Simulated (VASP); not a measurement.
GaAs, 40 atoms in the cell. The cell holds a slab with vacuum, 40 atoms: a = 7.995 Å, b = 11.306 Å, c = 23.495 Å, α = 90.00°, β = 90.00°, γ = 90.00°. The cell was built by a generator and needn't be a form met in nature.

| Property | Result |
| --- | --- |
| Program | VASP 6.6.1 |
| Task | single point |
| Functional | PBE |
| Dispersion | D3(BJ) |
| Potentials or basis | VASP PAW PBE potentials, release 64 (Ga_d, As) |
| Cutoff | 400 eV |
| k mesh | 3 × 2 × 1 |
| Occupations | gaussian, width 0.03 eV |
| Spin | no spin polarisation |
| Further INCAR settings | LREAL = Auto; ALGO = Fast; EDIFF = 1e-06; NBANDS = 206; ISYM = 0 |

Potentials or basis: VASP PAW PBE potentials, release 64 (Ga_d, As).

Run with:

```sh
$ cat potpaw_PBE.64/Ga_d/POTCAR potpaw_PBE.64/As/POTCAR > POTCAR
$ mpirun -np 8 vasp_std > vasp.out
```

Hardware: 8 MPI ranks on Intel(R) Xeon(R) Platinum 8488C (Sapphire Rapids) (shared host).

Task: How long does it take, and how much memory?

Result: Wall time 9.5 min on 8 MPI ranks on Intel(R) Xeon(R) Platinum 8488C (Sapphire Rapids), with other jobs on the host, peak memory 0.52 GiB a rank. Counts: scf iterations 24, k points 4.
